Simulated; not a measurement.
Single run: TiO

Launch command:

```bash
dft run input.yaml --threads 1 --pin off --max-ram 2560MiB --backend cpu --events-out ev --progress --plain --runs-dir out
```

input.yaml:

```yaml
crystal:
  lattice:
    - [2.22016032, 2.22016032, 0.0]
    - [-2.22016032, 2.22016032, 0.0]
    - [0.0, 0.0, 4.44032064]
  atoms:
    - { symbol: Ti, position: [0.0, 0.0, 0.0] }
    - { symbol: Ti, position: [0.5, 0.5, 0.5] }
    - { symbol: O, position: [0.0, 0.0, 0.5] }
    - { symbol: O, position: [0.5, 0.5, 0.0] }
kpoints:
  mp_grid: { grid: [6, 6, 4], shift: [0, 0, 0] }
magnetization:
  spin_polarized: true
scf:
  occupations: { method: tetrahedron_uncorrected }
hamiltonian:
  pseudopotentials: { kind: paw }
  xc: pbe
basis:
  ecutwfc: 420
output:
  forces: true
  stress: true
  eigenvalues: true
```

Origin of the cell: a known structure type with other elements, at an estimated volume, so it need not be a known compound.

Output (shortened):

```
band count auto-derived: 24 (N_el = 36.0; filled up to band 18; 22 by the electrons, moments and atoms)
Pseudopotentials: kind: paw
Pseudopotential: Ti, paw, valence charge 12, recommended cutoff 420 eV (normal), Ti.paw
Pseudopotential: O, paw, valence charge 6, recommended cutoff 420 eV (normal), O.paw
Functional definition: PBE
  exchange = pbe_x(kappa = kappa, mu = beta*pi^2/3)
  correlation = pbe_c(beta = beta)
Crystal: 4 atoms, lattice volume = 43.774 Å³
Basis set: ecut = 420 eV, 855 PW (Γ), exchange–correlation on 48×48×60 points (8 copies of the dense FFT grid, shifted against one another)
Bands: 24, of which v1, the nominal top of the filled ones, is band 18 counted from 1 (17 counted from 0)
Symmetry: 32 space group operations
Space group: Fm-3m (ITA 225), of the structure as read, at distance tolerance 3.5e-5 Å
[… 5 lines left out …]
Initial density: superposition of atomic densities (chi_scale 0.1, normalization cell, long waves kept (reshape's long-wave potential 0.00 eV rms))
Functional: x = pbe(κ = 0.804, μ = 0.219515), c = pbe(β = 0.066725)
SCF iter   1: F=—  HF=-6138.736495 eV  Δρ=5.87e-2  dr2=5.41e0  dr2_m=0.00e0  M=0.000 μB ∫|m|=0.000 μB
SCF iter   2: F=—  HF=-6135.413011 eV  Δρ=1.11e-1  dr2=1.10e0  dr2_m=3.35e0  M=3.918 μB ∫|m|=3.918 μB  defer=13
SCF iter   3: F=—  HF=-6137.427801 eV  Δρ=4.32e-2  dr2=8.09e-1  dr2_m=2.73e-1  M=2.613 μB ∫|m|=2.615 μB  defer=148
SCF iter   4: F=—  HF=-6137.416531 eV  Δρ=3.51e-2  dr2=2.16e-1  dr2_m=2.66e-1  M=2.338 μB ∫|m|=2.340 μB  defer=185
SCF iter   5: F=—  HF=-6137.642553 eV  Δρ=2.04e-2  dr2=2.24e-2  dr2_m=1.43e-1  M=1.636 μB ∫|m|=1.638 μB  defer=193
SCF iter   6: F=—  HF=-6137.804463 eV  Δρ=1.02e-2  dr2=2.02e-2  dr2_m=2.69e-2  M=0.847 μB ∫|m|=0.848 μB  defer=194
SCF iter   7: F=—  HF=-6137.840428 eV  Δρ=3.78e-3  dr2=2.51e-3  dr2_m=4.45e-3  M=0.375 μB ∫|m|=0.375 μB  defer=194
SCF iter   8: F=—  HF=-6137.847740 eV  Δρ=1.43e-3  dr2=4.86e-4  dr2_m=3.69e-4  M=0.106 μB ∫|m|=0.106 μB  defer=188
SCF iter   9: F=—  HF=-6137.848256 eV  Δρ=3.42e-4  dr2=1.31e-5  dr2_m=3.24e-5  M=-0.028 μB ∫|m|=0.028 μB  defer=188
SCF iter  10: F=—  HF=-6137.847838 eV  Δρ=3.96e-5  dr2=2.29e-6  dr2_m=0.00e0  M=0.000 μB ∫|m|=0.000 μB  defer=49
SCF iter  11: F=—  HF=-6137.847839 eV  Δρ=1.44e-5  dr2=2.31e-7  dr2_m=0.00e0  M=0.000 μB ∫|m|=0.000 μB  defer=93
SCF iter  12: F=—  HF=-6137.847839 eV  Δρ=8.79e-6  dr2=1.10e-7  dr2_m=0.00e0  M=0.000 μB ∫|m|=0.000 μB
SCF iter  13: F=-6137.847839 eV  HF=-6137.847839 eV  Δρ=5.67e-6  dr2=4.72e-8  dr2_m=0.00e0  M=0.000 μB ∫|m|=0.000 μB
SCF 1 converged in 13 iterations: F = -6137.847839 eV  dr2 = 4.72e-8
SCF converged after 13 iterations
Magnetization: 0.0000 μB (18.0000 up, 18.0000 down)
Absolute magnetization: 0.0000 μB (∫|ρ↑−ρ↓|)
Spin contamination: 0.0000 ħ² per cell (⟨S²⟩ above its minimum at these occupations)
Per-site moments (μB) at R_I (Å): [(0.0, 0.915816), (0.0, 0.915816), (0.0, 0.915816), (0.0, 0.915816)]
Free energy (F): -6137.847839 eV
Harris-Foulkes:  -6137.847839 eV  (|F-HF|=4.13e-8)
Internal energy: -6137.821050 eV  (E = F + TS)
E sigma→0 (E₀):  -6137.847839 eV
Entropy (-TS):   -0.026789 eV (-6.697 meV/atom)
Fermi energy:    15.376743 eV
--- Per-component energies (eV) ---
  E_band       = -260.528125
  E_kinetic    = 894.187257
  E_local      = -1991.564921  (includes V_loc(G=0)·N_el)
  E_nonlocal   = 115.287817
  E_hartree    = 783.873924
  E_xc         = -342.216376
  E_vxc        = -432.032544  (∫ρ·V_xc dr)
  E_paw        = -2412.199537  (= ΣΔE_a)
  E_vpaw       = -414.160654  (= ΣTr[D̂ρ^β])
  E_aug_tail   = 0.005177  (compensation charges beyond the density's cutoff)
  E_ewald      = -3185.194391
  E_smearing   = -0.026789  (= −TS)
  Σ components = -6137.847839   (vs F -6137.847839, Δ=0.00e0)
--- Forces (eV/Å), atoms counted from 1 ---
  atom   1  Ti     0.000000    -0.000000     0.000000
  atom   2  Ti    -0.000000    -0.000000     0.000000
  atom   3  O     -0.000000    -0.000000     0.000000
  atom   4  O      0.000000    -0.000000     0.000000
  max |Σ_I F_I| component: 0.0 eV/Å
--- Stress (GPa, compression-positive) ---
      -17.312332       0.000000       0.000000
        0.000000     -17.312332       0.000000
        0.000000       0.000000     -18.244280
  P = ⅓ Tr σ = -17.6230 GPa (-176.230 kbar)
```

Caveats: no moments, though an odd count or open d shells may carry them; spin is on but no moment was typed; the k mesh is coarse if the cell is a metal.

Time: 4.8 s of wall time on 1 CPU thread(s) of a shared host, from the program's own first density.
